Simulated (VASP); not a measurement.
Ru: single point with PBE

Crystal: Ru.

```xyz
4
Lattice="2.7322 -1.6294 0.0000 2.7322 1.6294 0.0000 -1.5260 0.0000 7.0738" Properties=species:S:1:pos:R:3 pbc="T T T"
Ru    0.1234    0.0000    0.7046
Ru    3.8149    0.0000    6.3693
Ru    1.8438    0.0000    4.2443
Ru    2.0944    0.0000    2.8295
```

The cell was built by a generator and needn't be a form met in nature.

- Program: VASP 6.6.1
- Task: single point
- Functional: PBE
- Potentials or basis: VASP PAW PBE potentials, release 64 (Ru_pv)
- Cutoff: 520 eV
- k mesh: 6 × 6 × 4
- Occupations: gaussian, width 0.1 eV
- Spin: no spin polarisation

```json
{
  "Pressure": "252.5 GPa",
  "Largest force": "105.964 eV/Å",
  "Band gap on the k mesh": "none (metal or under the smearing width)"
}
```

Forces in eV/Å, atoms in the order of the input:
```
Ru    16.681    0.000  104.643
Ru   -16.681    0.000 -104.643
Ru   -16.797    0.000  101.496
Ru    16.797    0.000 -101.496
```

Stress tensor (GPa, compression positive):
```
 11.01   0.00  -0.36
  0.00 -10.29   0.00
 -0.36   0.00 756.67
```

Levels at points of the mesh, in eV from the Fermi level:
```csv
k point,band 24,band 25,band 26,band 27,band 28,band 29,band 30,band 31,band 32,band 33
"(0.00, 0.00, 0.00)",-4.59,-2.78,-1.21,-0.89,-0.60,-0.50,0.27,1.20,2.17,2.21
"(0.50, 0.00, 0.00)",-2.53,-1.70,-1.54,-0.34,-0.23,0.42,0.50,1.27,1.60,2.11
"(0.50, 0.50, 0.00)",-2.36,-2.01,-1.74,-0.32,0.13,0.42,0.51,0.63,1.25,1.68
"(0.00, 0.00, 0.50)",-5.52,-1.23,-1.22,-1.18,-1.01,-0.99,-0.93,2.74,2.77,2.84
"(0.50, 0.00, 0.50)",-2.31,-1.91,-1.85,-0.47,-0.22,0.20,0.51,0.70,1.46,1.61
"(0.50, 0.50, 0.50)",-2.53,-1.83,-1.31,0.11,0.13,0.27,0.47,0.95,1.95,2.10
```

Run time: 100 s on 1 thread of Intel(R) Xeon(R) Platinum 8259CL CPU @ 2.50GHz (Skylake/Cascade Lake), on a shared host, peak memory 0.22 GiB.

Caveat: the k mesh is coarse (spacing up to 0.38 Å⁻¹), so the values aren't converged; the pressure on the cell as given is tens of GPa; forces of over 1 eV/Å show positions far from the minimum, so gaps and moduli don't describe the material at rest.
